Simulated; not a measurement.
Input

```yaml
crystal:
  lattice:
    - [-1.9137783729, 1.9137783729, 1.9137783729]
    - [1.9137783729, -1.9137783729, 1.9137783729]
    - [1.9137783729, 1.9137783729, -1.9137783729]
  atoms:
    - { symbol: Tl, position: [0.0, 0.0, 0.0] }
hamiltonian:
  xc: blyp
  pseudopotentials:
    kind: paw
    paw:
      Tl: "pseudopotentials/Tl.paw"
basis:
  ecutwfc: 420
  fft_grid_basis: typed
kpoints:
  mp_grid: { grid: [12, 12, 12], shift: [0, 0, 0] }
magnetization:
  spin_polarized: false
scf:
  occupations: { method: fermi_dirac, width: 0.1 }
relax:
  max_steps: 60
  f_tol: 0.01
  cell: {}
output:
  write_density: true
  write_potential: true
  elf: true
  volumetric_format: npy
```

Output

```
Engine: dft, x86_64-unknown-linux-gnu
Pseudopotentials: kind: paw
Pseudopotential: Tl, paw, valence charge 13, recommended cutoff 420 eV (normal) 
Functional definition: BLYP
  parameter beta = 0.0042
  parameter a = 0.04918
  parameter b = 0.132
  parameter c = 0.2533
  parameter d = 0.349
  exchange = b88_x(beta = beta)
  correlation = lyp_c(a = a, b = b, c = c, d = d)
Crystal: 1 atoms, lattice volume = 28.037 Å³
Basis set: ecut = 420 eV, 555 PW (Γ), exchange–correlation on 48×48×48 points (8 copies of the dense FFT grid, shifted against one another)
Bands: 11, of which v1, the nominal top of the filled ones, is band 7 counted from 1 (6 counted from 0)
Symmetry: 48 space group operations
Space group: Im-3m (ITA 229), of the structure as read, at distance tolerance 3.0e-5 Å
k-points: 72 of 1728
Non-local potential: Tl, projectors of the file, l = 0: 2, l = 1: 2, l = 2: 2, l = 3: 1
PAW form: soft (Blöchl's): semilocal exchange-correlation on the pseudo side does not see the compensation charge
PAW frozen core: Tl, regenerated for the run's functional, and the local potential with it (the file was generated under x = pbe(κ = 0.804, μ = 0.2195149727645171), c = pbe(β = 0.06672455060314922))
PAW one-centre angular grid: Tl, 590 points (default); XC on 64 Gauss nodes
Initial density: superposition of atomic densities (neutral atoms: chi_scale 0, normalization atom), corrected by the library's trained network
Initial wavefunctions: pseudopotential atomic-orbital guess
Functional: x = b88, c = lyp
SCF iter   1: F=—  HF=-11471.904863 eV  |F-HF|=—  |Δ(HF+E_count)|=         —  Δρ=5.08e-3  dr2=4.17e-3  ethr=1.77e-3  ⟨swp⟩=5.5  Hψ=5083  notcnv=0
SCF iter   2: F=—  HF=-11471.904594 eV  |F-HF|=—  |Δ(HF+E_count)|=   2.68e-4  Δρ=2.83e-3  dr2=1.38e-3  ethr=3.21e-5  ⟨swp⟩=1.6  Hψ=1563  notcnv=0
SCF iter   3: F=—  HF=-11471.905026 eV  |F-HF|=—  |Δ(HF+E_count)|=   4.32e-4  Δρ=5.50e-4  dr2=1.28e-4  ethr=1.07e-5  ⟨swp⟩=2.9  Hψ=1244  notcnv=0
SCF iter   4: F=—  HF=-11471.905037 eV  |F-HF|=—  |Δ(HF+E_count)|=   1.09e-5  Δρ=2.50e-4  dr2=2.04e-5  ethr=9.85e-7  ⟨swp⟩=2.5  Hψ=1260  notcnv=0
SCF iter   5: F=—  HF=-11471.905048 eV  |F-HF|=—  |Δ(HF+E_count)|=   1.12e-5  Δρ=4.34e-5  dr2=7.61e-7  ethr=1.57e-7  ⟨swp⟩=2.2  Hψ=968  notcnv=0
...
iter 1 solved again at ethr=2.47e-7 eV; its pass at ethr=3.10e-3 eV (dr2=3.22e-5 eV) is discarded
SCF iter   1: F=—  HF=-11472.051430 eV  |F-HF|=—  |Δ(HF+E_count)|=         —  Δρ=1.55e-4  dr2=1.01e-6  ethr=2.47e-7  ⟨swp⟩=3.1  Hψ=7231  notcnv=0
SCF iter   2: F=—  HF=-11472.051475 eV  |F-HF|=—  |Δ(HF+E_count)|=   4.53e-5  Δρ=7.90e-5  dr2=2.18e-7  ethr=7.78e-9  ⟨swp⟩=2.6  Hψ=1277  notcnv=0
SCF iter   3: F=—  HF=-11472.051490 eV  |F-HF|=—  |Δ(HF+E_count)|=   1.52e-5  Δρ=1.11e-5  dr2=7.98e-9  ethr=1.68e-9  ⟨swp⟩=2.0  Hψ=1279  notcnv=0
SCF iter   4: F=—  HF=-11472.051490 eV  |F-HF|=—  |Δ(HF+E_count)|=   2.21e-7  Δρ=5.72e-7  dr2=1.04e-10  ethr=6.14e-11  ⟨swp⟩=2.0  Hψ=1273  notcnv=0
SCF iter   5: F=-11472.051490 eV  HF=-11472.051490 eV  |F-HF|=1.09e-11  |Δ(HF+E_count)|=  8.13e-10  Δρ=1.85e-7  dr2=9.75e-12  ethr=1.00e-12  ⟨swp⟩=5.1  Hψ=3043  notcnv=0
SCF 6 converged in 5 iterations: F = -11472.051490 eV  dr2 = 9.75e-12
relax step   6: F+E_penalty+E_count = -11472.05149042 eV  Δ(F+E_penalty+E_count) = -9.811e-4 eV  max|allowed force component| = 0.000e0 eV/Å  Δτ_max = 0.0000 Å  P = +0.009 GPa  Ω = 35.552 Å³  stress off target by 9.07e-3 GPa  SCF on the basis re-selected at this cell (its energy is not comparable with the rows above)  (5 SCF iters)
basis re-selected at this cell: Δ(F+E_penalty+E_count) = -9.811e-4 eV, ΔP = +0.004 GPa vs the last step (what re-selecting the basis moved, of the pressure what is left beyond the Pulay correction that the steps carried, after the strain that the cell walked since its last selection, with what the two solves' SCF thresholds leave and, on support functions, any second-order correction that the steps lacked; it is no measure of the basis error at this ecutwfc). This SCF's stress stands 9.07e-3 GPa from its target on what of the cell is left free (relax.cell.stress_tol is 5.00e-2 GPa) and its largest allowed force component is 0.00e0 eV/Å (relax.f_tol is 1.00e-2 eV/Å): within both
SCF converged after 5 iterations
Free energy (F): -11472.051490 eV
Harris-Foulkes:  -11472.051490 eV  (|F-HF|=1.09e-11)
Internal energy: -11472.027546 eV  (E = F + TS)
E sigma→0 (E₀):  -11472.039518 eV
Entropy (-TS):   -0.023944 eV (-23.944 meV/atom)
Fermi energy:    8.078984 eV
--- Per-component energies (eV) ---
  E_band       = -21.189010
  E_kinetic    = 331.927286
  E_local      = -997.644508  (includes V_loc(G=0)·N_el)
  E_nonlocal   = 315.497147
  E_hartree    = 368.462216
  E_xc         = -227.650039
  E_vxc        = -138.526932  (∫ρ·V_xc dr)
  E_paw        = -10193.614170  (= ΣΔE_a)
  E_vpaw       = -269.366463  (= ΣTr[D̂ρ^β])
  E_aug_tail   = 0.000030  (compensation charges beyond the density's cutoff)
  E_ewald      = -1068.860858
  E_core_change = -0.144651  (= ΣΔE_core)
  E_smearing   = -0.023944  (= −TS)
  E_closure    = 0.000000  (closes the sum)
  Σ components = -11472.051490   (vs F -11472.051490, Δ=0.00e0)
--- Forces (eV/Å), atoms counted from 1 ---
  atom   1  Tl    -0.00000000    -0.00000000     0.00000000
  max |Σ_I F_I| component: 1.84e-30 eV/Å
--- Stress (GPa, compression-positive) ---
        0.009074       0.000000       0.000000
       -0.000000       0.009074       0.000000
       -0.000000       0.000000       0.009074
  P = ⅓ Tr σ = 0.0091 GPa (0.091 kbar)
--- Band table (eV; the first three rows and the last of 72) ---
  k-point 0: bands = ["-3.4512", "-3.4512", "-3.4512", "-3.1971", "-3.1971", "-0.7429", "16.4947", "16.4947", "16.4947", "20.0763", "20.0763"]
  k-point 1: bands = ["-3.4578", "-3.4446", "-3.4247", "-3.2043", "-3.1975", "-0.6166", "15.2775", "16.0939", "16.3346", "19.2911", "19.7662"]
  k-point 2: bands = ["-3.4758", "-3.4328", "-3.3514", "-3.2210", "-3.1984", "-0.2355", "13.0538", "15.2144", "15.8950", "18.3520", "19.2357"]
  k-point 71: bands = ["-3.5376", "-3.5376", "-3.0732", "-3.0732", "-3.0732", "5.1102", "9.4335", "9.4335", "9.4335", "14.2510", "14.2510"]
--- Relaxed structure (5 steps of the walk, 5 accepted, 1 SCFs on fresh bases) ---
  F+E_penalty+E_count = -11472.05149042 eV   max|allowed force component| = 0.000e0 eV/Å   (the final SCF, on the basis selected at the relaxed cell)
  cell:  # Å, volume = 35.5518 Å³
    - [-2.071415660990038, 2.071415660990038, 2.0714156609900374]
    - [2.071415660990038, -2.071415660990038, 2.0714156609900374]
    - [2.071415660990038, 2.071415660990038, -2.0714156609900374]
  atoms:
    - { symbol: Tl, position: [0.0, 0.0, 0.0] }
```

Command:

```sh
dft run input.yaml --threads 2 --pin off --max-ram 5120MiB --backend cpu --events-out ev --progress --plain --runs-dir out
```

On 2 threads of Intel(R) Xeon(R) Platinum 8488C (Sapphire Rapids) (shared host) this took about 3.8 s of wall time and 6 s of CPU time.
